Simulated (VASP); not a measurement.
# Ca: convergence, self-consistent run

Ca, I4/mmm (no. 139), 1 atom in the cell. PBE; PAW potentials Ca_sv (PBE set). VASP 6.6.1.

Wanted: energy within 0.2 meV/atom; Fermi level within 0.005 eV.

What the run is for: comparing ways to start.

POSCAR:
```
Ca
1.0
   -2.2052049036      2.2052049036      2.1961148100
    2.2052049036     -2.2052049036      2.1961148100
    2.2052049036      2.2052049036     -2.1961148100
Ca
1
Direct
    0.5000000000      0.5000000000      0.0000000000
```

## How the run starts

| How the run starts | Energy less reference (meV/atom) | Fermi level (eV) | Time (s) |
|---|---|---|---|
| from scratch: 11 SCF iterations | 0.00 | 1.9613 | 15 |
| orbitals of a nearby geometry (ISTART 1): 12 + 6 SCF iterations (time of both runs) | 0.00 | 1.9614 | 24 |
| orbitals and density of a nearby geometry: 12 + 6 SCF iterations (time of both runs) | 0.00 | 1.9614 | 26 |
| density of a nearby geometry (ICHARG 1): 12 + 11 SCF iterations (time of both runs) | 0.00 | 1.9614 | 30 |
| orbitals in the old basis (ISTART 2), symmetry off: 11 + 6 SCF iterations (time of both runs) | 0.07 | 1.9614 | 137 |

Chosen: from scratch: 11 SCF iterations; no other choice that stays within the tolerance saves 30 % of the time.

The chosen settings are those of the reference run.

## The input

INCAR:
```
SYSTEM = Ca
GGA = PE
ISMEAR = 1
SIGMA = 0.1
LWAVE = .False.
LCHARG = .False.
ISIF = 2
PREC = Accurate
LASPH = .True.
LREAL = .False.
ALGO = Normal
EDIFF = 1E-6
NELM = 120
GGA_COMPAT = .False.
ENCUT = 450
```

KPOINTS:
```
k-points
0
Gamma
  11 11 11
```

Commands:
```
cat potpaw_PBE.64/Ca_sv/POTCAR > POTCAR
mpirun -np 1 vasp_std > vasp.out
```

The chosen input took VASP 6.6.1 15 s on 1 core (Intel Xeon 6975P-C (Granite Rapids)), a shared host.

## An input that fails: restart asked without its files

VASP's message: ERROR: charge density could not be read from file CHGCAR for ICHARG>10.

Changes against the starting input:
```
- NELM = 120
+ NELM = 60
+ ICHARG = 11
```
